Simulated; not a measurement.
# La, bcc: geometry optimisation

Theory: DFT, revPBE, plane waves (420 eV) with PAW, scalar-relativistic. (PAW data from PBE, frozen cores regenerated.)

k-point mesh 11×11×11, Fermi-Dirac smearing 0.1 eV, no spin polarisation. Cell and atoms relax.

Starting structure:

```xyz
1
Lattice="-2.1070 2.1070 2.1070 2.1070 -2.1070 2.1070 2.1070 2.1070 -2.1070" Properties=species:S:1:pos:R:3 pbc="T T T"
La    0.0000    0.0000    0.0000
```

What cell does the relaxation end in?

Im-3m with a = 4.286 Å; 39.37 Å³ per atom against 37.42 at the start (5.2 %).

How much energy does the relaxation gain?

8.0 meV per atom.

Path of the relaxation (the plane waves are chosen anew near the end, which can shift the energy a little):

| step | E − E(final) (meV/atom) | V (Å³/atom) | P (GPa) | max force (eV/Å) |
| --- | --- | --- | --- | --- |
| 0 | 8.05 | 37.416 | 1.34 | 0.000 |
| 1 | 1.20 | 38.630 | 0.49 | 0.000 |
| 2 | 0.04 | 39.374 | 0.02 | 0.000 |
| 3 | 0.00 | 39.374 | 0.02 | 0.000 |

The revPBE relaxation behind this took 2.6 s of wall time on 2 threads (processor not recorded). The program was a development build.
